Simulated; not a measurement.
Structure: GeF as a chair-type functionalised monolayer, at its r2SCAN minimum. The sheet's in-plane cell has a = 4.171 Å, b = 4.171 Å (γ = 120.0°), and its outermost atoms lie 4.09 Å apart along the normal. Ge is surrounded by 1 F at 1.74 Å and 3 Ge at 2.48 Å; F is surrounded by 1 Ge at 1.74 Å.

```xyz
4
Lattice="4.1712 0.0000 0.0000 -2.0856 3.6124 0.0000 0.0000 0.0000 31.7708" Properties=species:S:1:pos:R:3 pbc="T T F"
Ge    0.0000    2.4082   10.3004
Ge    2.0856    1.2041    9.6996
F     0.0000    2.4082   12.0451
F     2.0856    1.2041    7.9549
```
Periodic in the plane only; c spans the vacuum.

The questions ask for values computed with a plane-wave code on this geometry. The calculation is non-magnetic, and the structure need not be a phase that has been made.

Given (12×12×1 mesh): LDA gives a direct gap of 0.01 eV at Γ. (So small a gap could close between the points sampled.)

Problem. What does PBE+SOC give for the gap (12×12×1 mesh)?

Solution. PBE+SOC gives a direct gap of 0.07 eV at Γ. (With 0.02 eV of smearing so small a gap leaves both edges partly filled, and it could close between the points sampled.) Spin-orbit coupling itself accounts for -0.09 eV. The gap differs by +0.06 eV from LDA's.

Problem. Estimate the gap with r2SCAN on 12×12×1.

Solution. The r2SCAN gap is direct at Γ: 0.38 eV. The gap differs by +0.37 eV from LDA's.

Problem. Roughly how does the cost of the PBE+SOC run (12×12×1) compare with r2SCAN's (12×12×1)?

Solution. About 2.1 times as much (4 core-minutes against 110 core-seconds, on 4 threads of Intel(R) Xeon(R) Processor @ 2.50GHz (Skylake/Cascade Lake), with other jobs on the host).

Problem. What do these levels agree on?

Solution. For gaps to 0.1 eV, spin-orbit coupling (up to 0.09 eV here) is at the margin. Among these functionals the gap stays direct.

Only the levels marked +SOC include spin-orbit coupling.

For some runs the program warns that the potential is rough where the density is thin, which bears on empty states near the vacuum.

Gaps under 0.1 eV (LDA, PBE+SOC) can't be told from a closed one: the bands may be in normal order or already inverted, which a gap's size doesn't show.
